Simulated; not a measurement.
The calculation used DFT PBE, scalar-relativistic, plane waves, PAW. All cells share a 420 eV cutoff and Γ-centred k meshes spaced about 0.3 Å⁻¹ or finer (0.25 for metals, 2π included). Collinear spin where magnetic atoms keep a moment.

Temperature and zero-point effects are left out.

Two relaxed structures of Fe3PbO4:

A. (ferromagnetic moments up to 3.5 μB)

```
Fe Pb O
1.0
     3.04093    0.00000    0.00000
     0.00000    3.04093    0.00000
     0.00000    0.00000   10.66793
Fe Pb O
3 1 4
Direct
  0.50000 0.50000 0.68691
  0.50000 0.50000 0.28003
  0.00000 0.00000 0.50033
  0.00000 0.00000 0.98254
  0.00000 0.00000 0.70383
  0.50000 0.50000 0.49208
  0.00000 0.00000 0.30332
  0.50000 0.50000 0.10096
```

B. (ferromagnetic moments up to 3.4 μB)

```
Fe Pb O
1.0
     3.82092    0.00000    0.00000
     0.00000    3.82092    0.00000
     0.00000    0.00000    6.68770
Fe Pb O
3 1 4
Direct
  0.00000 0.00000 0.00000
  0.50000 0.50000 0.81496
  0.50000 0.50000 0.18504
  0.00000 0.00000 0.50000
  0.00000 0.50000 0.79065
  0.50000 0.00000 0.79065
  0.00000 0.50000 0.20935
  0.50000 0.00000 0.20935
```

Task: Which would you expect to be lower, and how large is the difference?

Result: B is lower, by 68 meV/atom. A has space group P4mm (No. 99), 12.3 Å³/atom and no gap on its mesh; B has space group P4/mmm (No. 123), 12.2 Å³/atom and no gap. Counting O atoms around Fe and Pb (those within 1.25 times the shortest such distance or 1.15 times the sum of covalent radii, 1.27 where that leaves under three; a plus sign parts nearer from farther groups; the shortest distance is added where it exceeds 1.18 times the sum of covalent radii; a slash parts the counts of unlike sites), A has Fe 5/1+5/6, Pb 4+1 and B has Fe 4/8 from 2.4 Å, Pb 8 from 2.7 Å. In A, around Fe on its first site lie 5 O at 2.08–2.16 Å; Pb has 4 O at 2.49 Å and 1 O at 2.97 Å; O on its first site is surrounded by 5 Fe at 2.16–2.17 Å; 5 more sites not described. In B, Fe on a site of symmetry 4/mmm is surrounded by 8 O at 2.37 Å; around Pb lie 8 O at 2.73 Å; O is surrounded by 2 Fe at 1.92 Å, 2 Fe at 2.37 Å, 5 O at 2.70–2.80 Å and 2 Pb at 2.73 Å; 1 more site not described. Both come from trial cells of a structure search.

These runs have no spin–orbit coupling, which can matter for Pb. No Hubbard U is applied to the open shell of Fe. The magnetic state reached may not be the lowest. In such compounds a missing gap is often an artefact of a semilocal functional without U, since the open shell pins the Fermi level. B has imaginary phonons (to 165i cm⁻¹), so it is a saddle point at this level. Other cells relaxed within their symmetry can be saddle points. Some types were kept out of the candidates beforehand, so the set may lack a known form.

Wall times, where recorded: PBE cell relaxation (2 runs, 8 atoms), 4.4 to 11 min each on one thread; PBE phonon run, 15 min on 3 threads. They ran on Intel Xeon 6975P-C (Granite Rapids). Launch command of the longest: `dft run input.yaml --threads 3 --pin off --max-ram 7680MiB --backend cpu --events-out ev --progress --plain --runs-dir out`. The times give a sense of scale, and aren't a controlled comparison. The hosts were shared, so the times are rough. The program was a development build.
